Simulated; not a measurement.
# Calculated with an electronic-structure code: RbMgF3, relaxation

The input file (plane waves):

```yaml
crystal:
  lattice:
    - [4.102482, 0.0, 0.0]
    - [0.0, 4.102482, 0.0]
    - [0.0, 0.0, 4.102482]
  atoms:
    - { symbol: Rb, position: [0.5, 0.5, 0.5] }
    - { symbol: Mg, position: [0.0, 0.0, 0.0] }
    - { symbol: F, position: [0.5, 0.0, 0.0] }
    - { symbol: F, position: [0.0, 0.5, 0.0] }
    - { symbol: F, position: [0.0, 0.0, 0.5] }
  symmetry: { tolerance: 0.0003 }
kpoints:
  mp_grid: { grid: [6, 6, 6], shift: [0, 0, 0] }
magnetization:
  spin_polarized: false
scf:
  occupations: { method: fermi_dirac }
  lower_state_search: "off"
hamiltonian:
  pseudopotentials: { kind: paw }
  xc: r2scan
basis:
  ecutwfc: 500
  fft_grid_basis: typed
relax:
  max_steps: 80
  cell: { p_target: 0.0 }
output:
  forces: true
  stress: true
  eigenvalues: true
  bader: true
  populations: true
  elf: true
  write_potential: true
  volumetric_format: npy
  dos:
    e_range: [-12, 8]
    de: 0.05
    projected: { site_lists: { F: [F], Mg: [Mg], Rb: [Rb] } }
  write_density: true
checkpoint:
  read: saved_state
```

The command:

```bash
dft run input.yaml --threads 2 --pin off --max-ram 3584MiB --backend cpu --events-out ev --progress --plain --runs-dir out
```

Origin of the cell: a known structure type with other elements, at an estimated volume, so it need not be a known compound.

The smearing width isn't typed, so it takes its default of 0.1 eV.

The saved state is a converged single point of the same cell.

Steps («new basis» is an SCF on plane waves selected anew at the same cell):

```csv
step,ΔF (meV/atom),max force component (eV/Å),P (GPa),volume (Å³),SCF iterations,step was
1,0.0,0.000,-2.22,69.05,5,accepted
2,-2.6,0.000,-1.05,67.87,5,accepted
3,-3.4,0.000,0.06,66.85,5,accepted
4,-3.4,0.000,0.00,66.91,4,accepted
5,-3.0,0.000,0.02,66.91,6,new basis
```

Before:

Space group Pm-3m (No. 221); the run's cell has a = 4.102 Å, b = 4.102 Å, c = 4.102 Å, α = 90.00°, β = 90.00°, γ = 90.00°. Shortest distances: F–Mg 2.05 Å, F–Rb 2.90 Å, F–F 2.90 Å, Mg–Rb 3.55 Å.

After:

Space group Pm-3m (No. 221); the run's cell has a = 4.060 Å, b = 4.060 Å, c = 4.060 Å, α = 90.00°, β = 90.00°, γ = 90.00°. Shortest distances: F–Mg 2.03 Å, F–Rb 2.87 Å, F–F 2.87 Å, Mg–Rb 3.52 Å.

```yaml
crystal:
  lattice:
    - [4.05964, 0.00000, 0.00000]
    - [0.00000, 4.05964, 0.00000]
    - [0.00000, 0.00000, 4.05964]
  atoms:
    - { symbol: Rb, position: [0.50000, 0.50000, 0.50000] }
    - { symbol: Mg, position: [0.00000, 0.00000, 0.00000] }
    - { symbol: F, position: [0.50000, 0.00000, 0.00000] }
    - { symbol: F, position: [0.00000, 0.50000, 0.00000] }
    - { symbol: F, position: [0.00000, 0.00000, 0.50000] }
```

| Quantity | Value |
| --- | --- |
| Free energy lowered by | 3.0 meV/atom |
| Volume change | -3.10 % |
| Final pressure | 0.02 GPa |
| Relaxation steps listed | 5 |

Caveats: the relaxation held the start's symmetry, so the end may be a saddle point.

The run took 39 s on 2 threads of Arm Neoverse N1, with other jobs on the host, peak memory 0.54 GiB, from a saved density.
